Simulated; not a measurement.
BAs (wurtzite), relaxed with r2SCAN: space group P6_3mc (No. 186), hexagonal; a = 3.365 Å, c = 5.575 Å in the conventional setting, 13.67 Å³ an atom. B is surrounded by 4 As at 2.07–2.09 Å; As is surrounded by 4 B at 2.07–2.09 Å. One-shot G0W0@r2SCAN in a PAW code on a 6×6×4 mesh (contour deformation, no spin-orbit coupling), from an r2SCAN gap of 1.326 eV over the mesh points (the G0W0 gap is indirect on the mesh); the number N of bands summed and the screening cutoff rise together. Note: simulated data, non-magnetic, for a generated structure that need not be the stable one.

```
  N  cutoff (eV)  1000/N  G0W0 gap (eV)
142          100   7.042          1.769
317          180   3.155          1.879
```

**Question.** Lay a straight line in 1000/N through these rows.

**Answer.** The slope is -0.0283 eV per unit of 1000/N and the intercept 1.968 eV.

**Question.** Predict the gap at N = 599 (260 eV).

**Answer.** 1.968 + (-0.0283) × 1.669 = 1.921 eV; the run gives 1.916 eV, -0.005 eV from the line.

**Question.** With that run's result added, what limit do the last two rows suggest?

**Answer.** Their slope is (1.916 − 1.879)/(1.669 − 3.155) = -0.0249, which meets 1/N = 0 at 1.96 eV, against 1.968 eV from the first line. The slope flattens, so the first line overshoots; the k mesh isn't extrapolated.

The runs are scalar-relativistic, without spin-orbit coupling.

Cost: 3 timed runs behind this (inputs of 4 atoms) took 21 to 91 s of wall time each, on one NVIDIA H100 GPU, with 2 threads of AMD EPYC 7R13 (Zen 3). The hosts were shared, and the program was a development build.
